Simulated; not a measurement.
**Does the screen's order of In2SiH2 cells survive refinement?**

Level of theory: DFT PBE, scalar-relativistic, plane waves, PAW. Each cell gets a short relaxation within its symmetry: 420 eV, a coarse mesh through Γ, smearing of 0.15 eV, at most 16 steps to 0.08 eV/Å and 0.8 GPa. No spin polarisation. Energies are free energies per atom, good to about 0.1 eV/atom between metallic cells, end volumes are rough, and groups of ends are read at 0.1 Å.

The best distinct ends for In2SiH2, in the order of the screen (coordination counts H or Si atoms around In (for each partner element, those within 1.25 times its shortest distance or 1.15 times the sum of covalent radii, where it is the nearest in units of that sum or under 1.3; a slash parts the counts of unlike sites)):

```csv
cell,form,sites,coordination,k mesh,V (Å³/atom),ΔF (meV/atom)
1,I4/mmm,In 4d; Si 2a; H 4e,In 4,3×3×3,16.9,0
2,P-6m2,"In 1f, 1a; Si 1e; H 2h",In 2/3,4×4×2,20.4,27
3,Pmma,In 4h; Si 2f; H 4i,In 4,3×2×3,22.5,60
```

Each was then relaxed again at the same cutoff on a converged mesh (about 0.25 Å⁻¹ or finer for metals, 0.3 Å⁻¹ for insulators) with narrower smearing and tight tolerances.

Question: What do the converged relaxations give?

Answer: The order becomes 1 < 3 < 2; relative to cell 1, the largest shift is 55 meV/atom, for cell 2.

| cell | k mesh | smearing (eV) | V (Å³/atom) | ΔE (meV/atom) | shift from the screen (meV/atom) | gap on mesh (eV) |
| --- | --- | --- | --- | --- | --- | --- |
| 1 | 10×10×10 | 0.10 | 16.7 | 0 | 0 | 0.00 |
| 2 | 12×12×6 | 0.10 | 20.6 | 82 | 55 | 0.00 |
| 3 | 6×4×8 | 0.10 | 27.9 | 34 | -26 | 0.00 |

Energies count from cell 1; meshes are those of each computed cell. The screen's values are free energies at wide smearing, which favour metallic cells; the refined ones are extrapolated to zero smearing.

Even the lowest cell shown lies +0.23 eV/atom against the elements' standard structures at this level. Weakly bound directions are ill-defined at this level, which has no dispersion term (Pmma), and this can change margins and order among such cells. With hydrogen, zero-point motion can shift such differences by 10 meV/atom or more. Some candidate types were left out of the draw beforehand, so a known form may be missing.

Run times: 6 of the runs behind this (PBE cell relaxation; inputs of 5 to 10 atoms) needed 8.4 to 90 s of wall time each (median 54 s), on one thread of Arm Neoverse V1. Launch command: `dft run input.yaml --threads 1 --pin off --max-ram 2560MiB --backend cpu --events-out ev --progress --plain --runs-dir out`. The hosts were shared, so the times are rough. The program was a development build.
